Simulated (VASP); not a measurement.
# Si16N15O8 (a cell with a defect) in VASP: a series of runs

One crystal, Si16N15O8 (a cell with a defect), is run at these levels: PBEsol; tasks: single point.

All numbers are computed with VASP 6.6.1; they aren't measurements. Logs are shortened: lines on timing, memory, paths and dates and some standing lists are left out, and cuts for length are marked.

## Step 1: The crystal as given

The cell holds a defect, 39 atoms: a = 7.355 Å, b = 10.161 Å, c = 10.489 Å, α = 41.70°, β = 66.77°, γ = 71.54°.

The cell was built by a generator and needn't be a form met in nature.

## Step 2: Single point, PBEsol

The input, INCAR:

```
SYSTEM = Si16N15O8
  PREC = Accurate
  ENCUT = 520
  EDIFF = 1E-6
  ISMEAR = -1
  SIGMA = 0.01
  LREAL = Auto
  LASPH = .TRUE.
  NELM = 100
  ALGO = Fast
  ISIF = 2
  LWAVE = .FALSE.
  LCHARG = .FALSE.
  GGA = PS
  NBANDS = 118
  NELECT = 185.0
```

The input, KPOINTS:

```
Automatic mesh
0
Gamma
  1 1 1
  0.25 0.25 0.25
```

The input, POSCAR:

```
Si16N15O8
1.0
    0.0000000000     -5.5169114700     -4.8648262500
    8.9209314200      0.0000000000     -4.8648262500
    8.9209314200     -5.5169114700      0.0000000000
Si N O
16 15 8
Direct
    0.1965205676      0.5320772859      0.1432050110
    0.2019970364      0.5335704060      0.6445960641
    0.6997214608      0.0253931952      0.1524821706
    0.6986833650      0.0270409367      0.6471077244
    0.2788270731      0.9568761103      0.3685444389
    0.2756694542      0.9528485062      0.8703903246
    0.7717827811      0.4505626256      0.3748139215
    0.7804760923      0.4514533772      0.8747009709
    0.1033968181      0.1272784137      0.0483970214
    0.0969004679      0.1323911967      0.5469504588
    0.5981442986      0.6286900764      0.0503557340
    0.5926801093      0.6222728315      0.5602395071
    0.3759257731      0.3515160201      0.4703624157
    0.3799563534      0.3554462311      0.9683582176
    0.8773510055      0.8508360901      0.4713312834
    0.8718431213      0.8544337207      0.9712945454
    0.0161815130      0.3700949555      0.3534462004
    0.0275169867      0.3688359664      0.8555328253
    0.5182298569      0.8611128783      0.3647375301
    0.5177945604      0.8644183742      0.8548770447
    0.1101874992      0.7739786210      0.0052369197
    0.1183438122      0.7741771148      0.5062980685
    0.6142162527      0.2722908525      0.0058842151
    0.6134273500      0.2693057938      0.5029300134
    0.3870214620      0.4945640725      0.2279145697
    0.8945863060      0.9924398971      0.2281697956
    0.8886248728      0.9950586826      0.7282041366
    0.2475924380      0.1476897111      0.1282609256
    0.2357025079      0.1473917685      0.6349920457
    0.7344592589      0.6467140231      0.1382144172
    0.7416992603      0.6403628728      0.6389775822
    0.2827569005      0.5048604281     -0.0076012782
    0.3042167079      0.4882840271      0.5136138006
    0.7806294151      0.9933504652      0.0092297293
    0.7877862057      0.9911881780      0.5068001690
    0.2387173837      0.0451215132      0.4574658870
    0.2433597095      0.0359970801      0.9632380240
    0.7193380076      0.5129126431      0.4918904148
    0.7423461866      0.5336592710      0.9691299897
```

Potentials or basis: VASP PAW PBE potentials, release 64 (Si, N, O).

Command:

```console
cat potpaw_PBE.64/Si/POTCAR potpaw_PBE.64/N/POTCAR potpaw_PBE.64/O/POTCAR > POTCAR
mpirun -np 1 vasp_std > vasp.out
```

OUTCAR:

```text
SYSTEM = Si16N15O8
   PREC = Accurate
   ENCUT = 520
   EDIFF = 1E-6
   ISMEAR = -1
   LREAL = Auto
   LASPH = .TRUE.
   NELM = 100
   ISIF = 2
   GGA = PS
   NELECT = 185.0

 ion  position               nearest neighbor table
   1  0.197  0.532  0.143-  32 1.65  21 1.72  17 1.73  25 1.74  10 2.95  11 2.96   6 2.97   7 3.00
                            16 3.05  13 3.09  14 3.14
   2  0.202  0.534  0.645-  33 1.60  22 1.71  18 1.71  12 2.88   5 2.98   8 2.98   9 2.98  15 3.03
                            14 3.06
   3  0.700  0.025  0.152-  34 1.62  26 1.73  19 1.74  23 1.75   5 2.95   9 2.96  12 2.99   8 3.00
                            15 3.03  14 3.07  16 3.14
   4  0.699  0.027  0.647-  35 1.62  24 1.72  20 1.73  27 1.74  11 2.95  10 2.95   6 2.97   7 2.98
                            13 3.05  16 3.06  15 3.14
   5  0.279  0.957  0.369-  36 1.62  22 1.72  19 1.72  28 1.74  14 2.94   3 2.95  15 2.97   2 2.98
                             9 3.04  12 3.07
   6  0.276  0.953  0.870-  37 1.62  20 1.73  21 1.73  29 1.73  13 2.94  16 2.96   1 2.97   4 2.97
                            10 3.05  11 3.06   9 3.14
   7  0.772  0.451  0.375-  38 1.64  17 1.72  24 1.73  30 1.74  13 2.92  16 2.97   4 2.98   1 3.00
                            10 3.04  11 3.04
   8  0.780  0.451  0.875-  39 1.62  31 1.73  23 1.74  18 1.74  15 2.95  14 2.95   2 2.98   3 3.00
                             9 3.05  12 3.05  11 3.15
   9  0.103  0.127  0.048-  37 1.62  28 1.72  26 1.73  18 1.74   3 2.96  15 2.98   2 2.98  14 2.99
[... 24 lines left out ...]
  26  0.895  0.992  0.228-  15 1.72   9 1.73   3 1.73
  27  0.889  0.995  0.728-  16 1.73  10 1.73   4 1.74
  28  0.248  0.148  0.128-  14 1.72   9 1.72   5 1.74
  29  0.236  0.147  0.635-  13 1.72  10 1.72   6 1.73
  30  0.734  0.647  0.138-  16 1.73  11 1.73   7 1.74
  31  0.742  0.640  0.639-  12 1.73   8 1.73  15 1.74
  32  0.283  0.505  0.992-  14 1.62   1 1.65
  33  0.304  0.488  0.514-   2 1.60  13 1.64
  34  0.781  0.993  0.009-   3 1.62  16 1.62
  35  0.788  0.991  0.507-  15 1.62   4 1.62
  36  0.239  0.045  0.457-   5 1.62  10 1.62
  37  0.243  0.036  0.963-   9 1.62   6 1.62
  38  0.719  0.513  0.492-  12 1.62   7 1.64
  39  0.742  0.534  0.969-   8 1.62  11 1.63

  LATTYP: Found a face centered orthorhombic cell.
 ALAT       =     9.7296525000
 B/A-ratio  =     1.1340408036
 C/A-ratio  =     1.8337615696

  Lattice vectors:

 A1 = (   8.9209314200,   5.5169114700,   0.0000000000)
 A2 = (   8.9209314200,   0.0000000000,  -4.8648262500)
 A3 = (   0.0000000000,   5.5169114700,  -4.8648262500)

Analysis of symmetry for initial positions (statically):
=====================================================================
 Subroutine PRICEL returns:
 Original cell was already a primitive cell.

 Routine SETGRP: Setting up the symmetry group for a
 face centered orthorhombic supercell.

[... 182 lines left out ...]
   NELECT =     185.0000    total number of electrons
   NUPDOWN=      -1.0000    fix difference up-down
   EMIN   =  10.00;   EMAX   =-10.00  energy-range for DOS
   EFERMI =   0.00;   METHOD = LEGACY
   ISMEAR =    -1;   SIGMA  =   0.01  broadening in eV -4-tet -1-fermi 0-gaus
   EFERMI_NEDOS =   21; number of points for ismear=-14 and -15
   IALGO  =     68    algorithm
   IMIX   =      4    mixing-type and parameters
     AMIX     =   0.40;   BMIX     =  1.00
     AMIX_MAG =   1.60;   BMIX_MAG =  1.00
  volume/ion in A,a.u.               =      12.28        82.86
  Fermi-wavevector in a.u.,A,eV,Ry     =   1.192333  2.253183 19.342831  1.421658
  Thomas-Fermi vector in A             =   2.328374
   LORBIT       =      0    0 simple, 1 ext, 2 COOP (PROOUT), +10 PAW based schemes
   GGA     = PS    functional components
   LHFCALC =     F    Hartree Fock is set to
   AEXX    =    0.0000 exact exchange contribution
   IVDW    =     0    specifies the selected vdW correction
   LEPSILON=     F    determine dielectric tensor
   LRPA    =     F    only Hartree local field effects (RPA)
 non-spin polarized calculation
 RMM-DIIS sequential band-by-band and
  energy-cutoff  :      520.00
  volume of cell :      478.85
 maximum number of plane-waves:     12911
 NGX is ok and might be reduce to    54
   NGX = 27   NGY = 37   NGZ = 39

 number of electron     185.0000002 magnetization

 Free energy of the ion-electron system (eV)
  ---------------------------------------------------
  ext. energy  EPLUGINS =         0.00000000
  ---------------------------------------------------
  free energy    TOTEN  =      -336.25276731 eV

  energy without entropy =     -336.23902276  energy(sigma->0) =     -336.24589503

 E-fermi :   3.6381     XC(G=0):  -9.7834

 val. band max:        3.6371064848   @ k =  -0.2500   0.0000   0.0000
 cond. band min:       3.6382692083   @ k =   0.2500   0.2500   0.2500
 fundamental gap:      0.0011627235
 Fermi energy:         3.6380612520

 k-point     1 :       0.2500    0.2500    0.2500
  band No.  band energies     occupation
      1     -15.5853      2.00000
      2     -15.4187      2.00000
      3     -15.2922      2.00000
      4     -15.2509      2.00000
      5     -15.1810      2.00000
      6     -15.1340      2.00000
[... 417 lines left out ...]
    103      10.4662      0.00000
    104      10.5634      0.00000
 [bands above 104 left out]

------------------------ aborting loop because EDIFF is reached ----------------------------------------

  FORCE on cell =-STRESS in cart. coord.  units (eV):
  Direction    XX          YY          ZZ          XY          YZ          ZX
  --------------------------------------------------------------------------------------
  -------------------------------------------------------------------------------------
  Total      -16.6147860    -21.8921791    -18.8331455      2.8244943      0.4253690     -2.4129242
  in kB      -55.5906548    -73.2480435    -63.0129625      9.4503465      1.4232228     -8.0732931
  external PRESSURE =     -63.9505536 kB  Pullay stress =       0.0000000 kB

 VOLUME and BASIS-vectors are now :
 -----------------------------------------------------------------------------
  energy-cutoff  :      520.00
  volume of cell :      478.85
      direct lattice vectors                 reciprocal lattice vectors
     0.000000000 -5.516911470 -4.864826250    -0.056047959 -0.090630419 -0.102778594
     8.920931420  0.000000000 -4.864826250     0.056047959  0.090630419 -0.102778594
     8.920931420 -5.516911470  0.000000000     0.056047959 -0.090630419  0.102778594

 POSITION                                       TOTAL-FORCE (eV/Angst)
 -----------------------------------------------------------------------------------
      6.02415     -1.87424     -3.54450         0.090074     -0.045487     -0.037821
     10.51034     -4.67058     -3.57841         0.128198      0.025209      0.052377
      1.58681     -4.70153     -3.52756         0.076450      0.047625      0.015033
      6.01403     -7.42461     -3.53052         0.109626     -0.017581     -0.044544
     11.82399     -3.57149     -6.01148        -0.009081     -0.001863     -0.089259
     16.26499     -6.32271     -5.97653        -0.040954     -0.037927      0.052314
[... 31 lines left out ...]
      8.96378     -6.68224     -5.99469        -0.010660      0.020175     -0.007926
     13.40628     -9.44206     -6.20754        -0.003282      0.009221     -0.015953
 -----------------------------------------------------------------------------------
    total drift:                                0.002498      0.001161     -0.009247

  FREE ENERGIE OF THE ION-ELECTRON SYSTEM (eV)
  ---------------------------------------------------
  free  energy   TOTEN  =      -336.2527673110 eV

  energy  without entropy=     -336.2390227559  energy(sigma->0) =     -336.24589503
```

OSZICAR:

```text
N       E                     dE             d eps       ncg     rms          rms(c)
DAV:   1     0.102146158462E+04    0.10215E+04   -0.92095E+04   944   0.143E+03
DAV:   2    -0.278316411266E+03   -0.12998E+04   -0.12619E+04  1160   0.311E+02
DAV:   3    -0.375440229543E+03   -0.97124E+02   -0.96569E+02  1120   0.913E+01
DAV:   4    -0.377462084484E+03   -0.20219E+01   -0.20145E+01  1184   0.138E+01
DAV:   5    -0.377513127750E+03   -0.51043E-01   -0.50975E-01  1152   0.210E+00    0.487E+01
RMM:   6    -0.335314126177E+03    0.42199E+02   -0.14519E+02  1073   0.298E+01    0.227E+01
RMM:   7    -0.336590408942E+03   -0.12763E+01   -0.30931E+01  1133   0.152E+01    0.101E+01
RMM:   8    -0.336233370966E+03    0.35704E+00   -0.21911E+00  1130   0.522E+00    0.356E+00
RMM:   9    -0.336251311632E+03   -0.17941E-01   -0.53943E-01  1136   0.232E+00    0.873E-01
RMM:  10    -0.336245021513E+03    0.62901E-02   -0.19346E-01  1204   0.113E+00    0.498E-01
RMM:  11    -0.336251746667E+03   -0.67252E-02   -0.50752E-02  1176   0.544E-01    0.438E-01
RMM:  12    -0.336252120462E+03   -0.37380E-03   -0.92112E-03  1128   0.295E-01    0.122E-01
RMM:  13    -0.336252852763E+03   -0.73230E-03   -0.29492E-03  1132   0.159E-01    0.856E-02
RMM:  14    -0.336252746272E+03    0.10649E-03   -0.14654E-03  1142   0.999E-02    0.298E-02
RMM:  15    -0.336252774577E+03   -0.28305E-04   -0.30651E-04  1234   0.421E-02    0.251E-02
RMM:  16    -0.336252765873E+03    0.87032E-05   -0.75680E-05  1134   0.241E-02    0.599E-03
RMM:  17    -0.336252767197E+03   -0.13236E-05   -0.92616E-06  1041   0.941E-03    0.324E-03
RMM:  18    -0.336252767311E+03   -0.11404E-06   -0.43059E-06   914   0.517E-03
   1 F= -.33625277E+03 E0= -.33624590E+03  d E =-.137446E-01
```

stdout:

```text
POSCAR found type information on POSCAR SiN O
 POSCAR found :  3 types and      39 ions
 scaLAPACK will be used
 -----------------------------------------------------------------------------
|                                                                             |
|                                                                             |
|     You enforced a specific xc type in the INCAR file but a different       |
|     I HOPE YOU KNOW WHAT YOU ARE DOING!                                     |
|                                                                             |
 -----------------------------------------------------------------------------

 LDA part: xc-table for (Slater+PW92), standard interpolation
 POSCAR, INCAR and KPOINTS ok, starting setup
 FFT: planning ... GRIDC
 FFT: planning ... GRID_SOFT
 FFT: planning ... GRID
 WAVECAR not read
 entering main loop
 the old and the new charge density differ
 old charge density:   187.00000 new  185.00000
    0.487E+01
```

Run time: 10 min. Hardware: 1 thread of Intel Xeon Platinum 8375C at 2.90GHz (Ice Lake), shared host; peak memory 0.8 GiB.

Results:

```
Free energy            : -336.2528 eV
Largest force          : 0.289 eV/Å
Band gap on the k mesh : none (metal or under the smearing width)
```

Forces in eV/Å, atoms in the order of the input:
```
Si   0.090 -0.045 -0.038
Si   0.128  0.025  0.052
Si   0.076  0.048  0.015
Si   0.110 -0.018 -0.045
Si  -0.009 -0.002 -0.089
Si  -0.041 -0.038  0.052
Si  -0.026 -0.030  0.035
Si  -0.031 -0.005  0.055
Si   0.020  0.007 -0.014
Si   0.046  0.005  0.032
Si   0.027  0.001  0.053
Si   0.048  0.009  0.011
Si  -0.065 -0.001 -0.063
Si  -0.013  0.102 -0.017
Si  -0.038  0.015 -0.007
Si  -0.098 -0.033 -0.052
N   -0.002  0.004  0.046
N    0.002 -0.025 -0.081
N   -0.021 -0.008 -0.041
N   -0.007  0.016  0.019
N    0.021  0.036 -0.016
N   -0.071 -0.085  0.267
N   -0.048 -0.120 -0.219
N    0.013  0.008 -0.009
N   -0.023  0.033 -0.013
N    0.015 -0.003 -0.010
N   -0.017  0.018 -0.033
N   -0.014 -0.040  0.076
N    0.005  0.022  0.046
N    0.002  0.009  0.036
N   -0.012  0.030  0.071
O    0.014  0.007 -0.025
O   -0.030 -0.007 -0.029
O    0.013  0.006 -0.009
O   -0.018  0.015 -0.006
O   -0.022 -0.001 -0.019
O   -0.008  0.017 -0.008
O   -0.011  0.020 -0.008
O   -0.003  0.009 -0.016
```

Caveat: the cell carries a net charge on a neutralising background, which shifts energy and pressure; the cell is charged against a uniform background, so pressure and absolute levels hang on convention; the PAW data sets were made with another functional, which shifts forces and pressure a little; an odd number of electrons without spin polarisation forces a metal; a magnetic or distorted state may lie lower.

## Step 3: Single point, PBEsol

The input, INCAR:

```
SYSTEM = Si16N15O8
ALGO     = Fast           ! electronic algorithm
EDIFF    = 1E-6           ! SCF threshold, eV
ENCUT    = 520            ! plane-wave cutoff, eV
GGA      = PS             ! functional
ISIF     = 2              ! what is computed and relaxed
ISMEAR   = -1             ! smearing method
LASPH    = .True.         ! aspherical terms in the spheres
LCHARG   = .False.        ! write CHGCAR
LREAL    = Auto         
LWAVE    = .False.        ! write WAVECAR
NBANDS   = 118            ! bands
NELECT   = 185.0        
NELM     = 100            ! most SCF steps
PREC     = Accurate       ! precision mode
SIGMA    = 0.01           ! smearing width, eV
```

KPOINTS is that of step 2.

The input, POSCAR:

```
Si16N15O8
1.0
    0.0000000000     -5.5169114700     -4.8648262500
    8.9209314200      0.0000000000     -4.8648262500
    8.9209314200     -5.5169114700      0.0000000000
Si N O
16 15 8
Direct
    0.2007039400      0.5282075300      0.1483748400
    0.2007039400      0.5282075300      0.6483748400
    0.7007039400      0.0282075300      0.1483748400
    0.7007039400      0.0282075300      0.6483748400
    0.2782075300      0.9507039400      0.3727136900
    0.2782075300      0.9507039400      0.8727136900
    0.7782075300      0.4507039400      0.3727136900
    0.7782075300      0.4507039400      0.8727136900
    0.1016251600      0.1272863100      0.0492960600
    0.1016251600      0.1272863100      0.5492960600
    0.6016251600      0.6272863100      0.0492960600
    0.6016251600      0.6272863100      0.5492960600
    0.3772863100      0.3516251600      0.4717924700
    0.3772863100      0.3516251600      0.9717924700
    0.8772863100      0.8516251600      0.4717924700
    0.8772863100      0.8516251600      0.9717924700
    0.0207792500      0.3629477800      0.3551573600
    0.0207792500      0.3629477800      0.8551573600
    0.5207792500      0.8629477800      0.3551573600
    0.5207792500      0.8629477800      0.8551573600
    0.1129477800      0.7707792500      0.0111156100
    0.1129477800      0.7707792500      0.5111156100
    0.6129477800      0.2707792500      0.0111156100
    0.6129477800      0.2707792500      0.5111156100
    0.3948426400      0.4888843900      0.2292207500
    0.8948426400      0.9888843900      0.2292207500
    0.8948426400      0.9888843900      0.7292207500
    0.2388843900      0.1448426400      0.1370522200
    0.2388843900      0.1448426400      0.6370522200
    0.7388843900      0.6448426400      0.1370522200
    0.7388843900      0.6448426400      0.6370522200
    0.2848260300      0.4971759600      0.0028240400
    0.2848260300      0.4971759600      0.5028240400
    0.7848260300      0.9971759600      0.0028240400
    0.7848260300      0.9971759600      0.5028240400
    0.2471759600      0.0348260300      0.4651739700
    0.2471759600      0.0348260300      0.9651739700
    0.7471759600      0.5348260300      0.4651739700
    0.7471759600      0.5348260300      0.9651739700
```

Potentials or basis: VASP PAW PBE potentials, release 64 (Si, N, O).

Command:

```console
cat potpaw_PBE.64/Si/POTCAR potpaw_PBE.64/N/POTCAR potpaw_PBE.64/O/POTCAR > POTCAR
mpirun -np 1 vasp_std > vasp.out
```

It took 9.4 min on 1 thread of Intel Xeon Platinum 8375C at 2.90GHz (Ice Lake), shared host; peak memory 0.76 GiB.

The run converged. Its results:

```yaml
Free_energy: -335.9664 eV
Largest_force: 1.126 eV/Å
Band_gap_on_the_k_mesh: none (metal or under the smearing width)
```

Forces on the atoms (eV/Å):
```
Si   0.217  0.086 -0.003
Si  -0.255  0.745 -0.013
Si  -0.558 -0.326 -0.093
Si  -0.298  0.180 -0.069
Si   0.394 -0.156 -0.191
Si   0.197 -0.136 -0.063
Si  -0.371 -0.031 -0.017
Si   0.706  0.006 -0.271
Si  -0.307 -0.255  0.330
Si  -0.251 -0.170 -0.116
Si  -0.242 -0.197 -0.081
Si  -0.081  0.032 -0.396
Si  -0.427  0.022  0.044
Si   0.691 -0.297  0.124
Si   0.409  0.596 -0.091
Si   0.202  0.151 -0.060
N    0.206  0.115 -0.006
N   -0.032 -0.423 -0.748
N    0.295 -0.127  0.751
N    0.184  0.072  0.061
N   -0.200 -0.070  0.068
N   -0.259 -0.931 -0.128
N   -0.290  0.700  0.074
N    0.001 -0.046  0.031
N    0.188 -0.015  0.131
N    0.161  0.033  0.016
N    0.204 -0.057  0.050
N   -0.325  0.498 -0.469
N   -0.102  0.066  0.020
N   -0.092  0.007  0.053
N   -0.258  0.071  0.720
O   -1.059  0.318 -0.211
O    0.792 -0.559 -0.173
O    0.102 -0.025  0.043
O   -0.071 -0.131  0.038
O   -0.138  0.094  0.070
O    0.090  0.087 -0.062
O    0.713 -0.020  0.582
O   -0.138  0.092  0.053
```

Levels at points of the mesh, in eV from the Fermi level:
| k point | band 89 | band 90 | band 91 | band 92 | band 93 | band 94 | band 95 | band 96 | band 97 | band 98 |
| --- | --- | --- | --- | --- | --- | --- | --- | --- | --- | --- |
| (0.25, 0.25, 0.25) | -0.61 | -0.46 | -0.43 | -0.35 | 0.00 | 2.86 | 2.98 | 4.96 | 5.86 | 6.42 |

Caveat: the cell carries a net charge on a neutralising background, which shifts energy and pressure; the cell is charged against a uniform background, so pressure and absolute levels hang on convention; the PAW data sets were made with another functional, which shifts forces and pressure a little; an odd number of electrons without spin polarisation forces a metal; a magnetic or distorted state may lie lower.

(Part 1 of 2 ends here.)
